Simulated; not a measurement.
**BI3, relaxation**

Launch command:

```bash
dft run input.yaml --threads 2 --pin off --max-ram 3584MiB --backend cpu --events-out ev --progress --plain --runs-dir out
```

The input file (plane waves):

```yaml
crystal:
  lattice:
    - [3.518965, 6.095021, 0.0]
    - [-3.518965, 6.095021, 0.0]
    - [0.0, 0.0, 7.581981]
  atoms:
    - { symbol: I, position: [0.0455, 0.3308, 0.25] }
    - { symbol: I, position: [0.6692, 0.3763, 0.75] }
    - { symbol: I, position: [0.6237, 0.0455, 0.25] }
    - { symbol: I, position: [0.9545, 0.6692, 0.75] }
    - { symbol: I, position: [0.3308, 0.6237, 0.25] }
    - { symbol: I, position: [0.3763, 0.9545, 0.75] }
    - { symbol: B, position: [0.3333, 0.3334, 0.25] }
    - { symbol: B, position: [0.6666, 0.6667, 0.75] }
  symmetry: { tolerance: 0.0003 }
kpoints:
  mp_grid: { grid: [4, 4, 4], shift: [0, 0, 0] }
magnetization:
  spin_polarized: false
scf:
  occupations: { method: fermi_dirac }
  lower_state_search: "off"
hamiltonian:
  pseudopotentials: { kind: paw }
  xc: r2scan
basis:
  ecutwfc: 500
  fft_grid_basis: typed
relax:
  max_steps: 60
  cell: { p_target: 20.0 }
  f_tol: 0.03
output:
  forces: true
  stress: true
  eigenvalues: true
  bader: true
  populations: true
  elf: true
  write_potential: true
  volumetric_format: npy
  dos:
    e_range: [-12, 8]
    de: 0.05
    projected: { site_lists: { B: [B], I: [I] } }
checkpoint:
  read: saved_state
```

Origin of the cell: a known structure type with other elements, at an estimated volume, so it need not be a known compound.

The smearing width isn't typed, so it takes its default of 0.1 eV.

The saved state is a converged single point of the same cell.

Excerpt of the output:

```
SCF iter   1: F=-45481.601341 eV  HF=-45481.599775 eV  Δρ=3.89e-4  dr2=2.40e-4  dr2_τ=6.68e-5
SCF iter   2: F=-45481.601431 eV  HF=-45481.601161 eV  Δρ=2.09e-4  dr2=8.23e-5  dr2_τ=2.43e-5
SCF iter   3: F=-45481.601413 eV  HF=-45481.601407 eV  Δρ=2.38e-5  dr2=2.94e-6  dr2_τ=1.24e-7
SCF iter   4: F=-45481.601414 eV  HF=-45481.601413 eV  Δρ=1.17e-5  dr2=2.95e-7  dr2_τ=7.51e-8
SCF iter   5: F=-45481.601414 eV  HF=-45481.601414 eV  Δρ=3.03e-6  dr2=7.51e-8  dr2_τ=3.32e-9
relax step   1: F+E_penalty+E_count = -45481.601414 eV  Δ(F+E_penalty+E_count) = +0.000e0 eV  max|allowed force component| = 1.805e0 eV/Å  Δτ_max = 0.0000 Å  P = +3.720 GPa  Ω = 325.239 Å³  ( […]
relax step   2: F+E_penalty+E_count = -45481.595109 eV  Δ(F+E_penalty+E_count) = +6.305e-3 eV  max|allowed force component| = 1.410e0 eV/Å  Δτ_max = 0.0919 Å  P = +4.402 GPa  Ω = 286.629 Å³ […]
relax step   3: F+E_penalty+E_count = -45481.173505 eV  Δ(F+E_penalty+E_count) = +4.216e-1 eV  max|allowed force component| = 1.203e0 eV/Å  Δτ_max = 0.0787 Å  P = +6.528 GPa  Ω = 253.175 Å³ […]
relax step   4: F+E_penalty+E_count = -45480.280723 eV  Δ(F+E_penalty+E_count) = +8.928e-1 eV  max|allowed force component| = 8.894e-1 eV/Å  Δτ_max = 0.0748 Å  P = +10.074 GPa  Ω = 224.396 Å³ […]
relax step   5: F+E_penalty+E_count = -45478.904316 eV  Δ(F+E_penalty+E_count) = +1.376e0 eV  max|allowed force component| = 1.832e-1 eV/Å  Δτ_max = 0.0754 Å  P = +14.337 GPa  Ω = 201.392 Å³ […]
relax step   6: F+E_penalty+E_count = -45476.955431 eV  Δ(F+E_penalty+E_count) = +1.949e0 eV  max|allowed force component| = 3.343e-1 eV/Å  Δτ_max = 0.0203 Å  P = +21.966 GPa  Ω = 183.388 Å³ […]
relax step   7: F+E_penalty+E_count = -45476.980246 eV  Δ(F+E_penalty+E_count) = -2.481e-2 eV  max|allowed force component| = 6.104e-1 eV/Å  Δτ_max = 0.0810 Å  P = +20.498 GPa  Ω = 184.227 Å³ […]
relax step   8: F+E_penalty+E_count = -45477.345296 eV  Δ(F+E_penalty+E_count) = -3.899e-1 eV  max|allowed force component| = 3.804e-3 eV/Å  Δτ_max = 0.0212 Å  P = +19.934 GPa  Ω = 186.208 Å³ […]
relax step   9: F+E_penalty+E_count = -45477.329624 eV  Δ(F+E_penalty+E_count) = +1.567e-2 eV  max|allowed force component| = 1.228e-3 eV/Å  Δτ_max = 0.0013 Å  P = +19.998 GPa  Ω = 186.082 Å³ […]
relax step  10: F+E_penalty+E_count = -45477.318598 eV  Δ(F+E_penalty+E_count) = +1.103e-2 eV  max|allowed force component| = 1.619e-3 eV/Å  Δτ_max = 0.0000 Å  P = +19.983 GPa  Ω = 186.082 Å³  stress off target by 2.31e-2 GPa […]
SCF 10 converged in 6 iterations: F = -45477.318598 eV  dr2 = 2.63e-11
basis re-selected at this cell: Δ(F+E_penalty+E_count) = +1.103e-2 eV, ΔP = -0.016 GPa vs the last step (what re-selecting the basis moved, of the pressure what is left beyond the Pulay corre […]
SCF converged after 6 iterations
Free energy (F): -45477.318598 eV
Harris-Foulkes:  -45477.318598 eV  (|F-HF|=1.46e-11)
Internal energy: -45477.318292 eV  (E = F + TS)
E sigma→0 (E₀):  -45477.318445 eV
Entropy (-TS):   -0.000306 eV (-0.038 meV/atom)
Fermi energy:    11.336378 eV
--- Per-component energies (eV) ---
  E_band       = -1911.927031
  E_kinetic    = 1248.359635
  E_local      = -9618.944745  (includes V_loc(G=0)·N_el)
  E_nonlocal   = -519.231581
  E_hartree    = 5210.455113
  E_xc         = -796.048203
  E_vxc        = -929.940841  (∫ρ·V_xc dr)
  E_paw        = -29189.524214  (= ΣΔE_a)
  E_vpaw       = -2564.720842  (= ΣTr[D̂ρ^β])
  E_aug_tail   = -0.000188  (compensation charges beyond the density's cutoff)
  E_vtau       = 51.641021  (kinetic-family band-sum trace: ∫τ·v_τ [+ j·A + Jᵃ·Aᵃ] dr)
  E_ewald      = -11812.785543
  E_core_change = 0.401434  (= ΣΔE_core)
  E_smearing   = -0.000306  (= −TS)
  Σ components = -45477.318598   (vs F -45477.318598, Δ=0.00e0)
--- Forces (eV/Å), atoms counted from 1 ---
  atom   1  I     -0.000141    -0.001619     0.000000
  atom   2  I      0.001332    -0.000932    -0.000000
  atom   3  I      0.001473     0.000688     0.000000
  atom   4  I      0.000141     0.001619    -0.000000
  atom   5  I     -0.001332     0.000932     0.000000
  atom   6  I     -0.001473    -0.000688    -0.000000
  atom   7  B      0.000000    -0.000000    -0.000000
  atom   8  B     -0.000000     0.000000     0.000000
  max |Σ_I F_I| component: 2.60e-18 eV/Å
--- Stress (GPa, compression-positive) ---
       19.985687       0.000000      -0.000000
       -0.000000      19.985687       0.000000
       -0.000000       0.000000      19.976861
  P = ⅓ Tr σ = 19.9827 GPa (199.827 kbar)
--- Relaxed structure (9 steps of the walk, 8 accepted, 1 SCFs on fresh bases) ---
  F+E_penalty+E_count = -45477.318598 eV   max|allowed force component| = 1.619e-3 eV/Å   (the final SCF, on the basis selected at the relaxed cell)
  cell:  # Å, volume = 186.0820 Å³
    - [3.034761, 5.256360, 0.0]
    - [-3.034761, 5.256360, 0.0]
    - [0.0, 0.0, 5.832634]
  atoms:
    - { symbol: I, position: [-0.003393, 0.327956, 0.250000] }
    - { symbol: I, position: [0.672044, 0.324563, 0.750000] }
    - { symbol: I, position: [0.675437, -0.003393, 0.250000] }
    - { symbol: I, position: [1.003393, 0.672044, 0.750000] }
    - { symbol: I, position: [0.327956, 0.675437, 0.250000] }
    - { symbol: I, position: [0.324563, 1.003393, 0.750000] }
    - { symbol: B, position: [0.333333, 0.333333, 0.250000] }
    - { symbol: B, position: [0.666667, 0.666667, 0.750000] }
--- Löwdin populations: 8 sites ---
  site symbol       q [e]
     0      I     16.7648
     1      I     16.7648
     2      I     16.7648
     3      I     16.7648
     4      I     16.7648
     5      I     16.7648
     6      B      3.4580
     7      B      3.4580
  spilling = 0.004585 (of n_electrons = 108.000000)
--- Bader charges: 8 sites ---
  site symbol  charge [e]  shift [e]
     0      I     -0.1804     0.0035
     1      I     -0.1804     0.0035
     2      I     -0.1804     0.0035
     3      I     -0.1804     0.0035
     4      I     -0.1804     0.0035
     5      I     -0.1804     0.0035
     6      B      0.5412     0.0104
     7      B      0.5412     0.0104
  estimated error of the sums over rays = 2.9e-4 e
```

The starting structure.

Space group P6_3/m (No. 176); the run's cell has a = 7.038 Å, b = 7.038 Å, c = 7.582 Å, α = 90.00°, β = 90.00°, γ = 60.00°. Shortest distances: B–I 2.03 Å, I–I 3.52 Å.

After:

Space group P6_3/m (No. 176); the run's cell has a = 6.070 Å, b = 6.070 Å, c = 5.833 Å, α = 90.00°, β = 90.00°, γ = 60.00°. Shortest distances: B–I 2.06 Å, I–I 3.43 Å.

| Quantity | Value |
| --- | --- |
| Enthalpy lowered by | 1636.0 meV/atom |
| Volume change | -42.79 % |
| Final pressure | 19.98 GPa |
| Relaxation steps listed | 10 |

Caveats: no spin-orbit coupling, though heavy elements are present; the relaxation held the start's symmetry, so the end may be a saddle point.

The run took 3.5 min on 2 threads of Intel(R) Xeon(R) Platinum 8488C (Sapphire Rapids), on a shared host, peak memory 1.6 GiB, from a saved density.
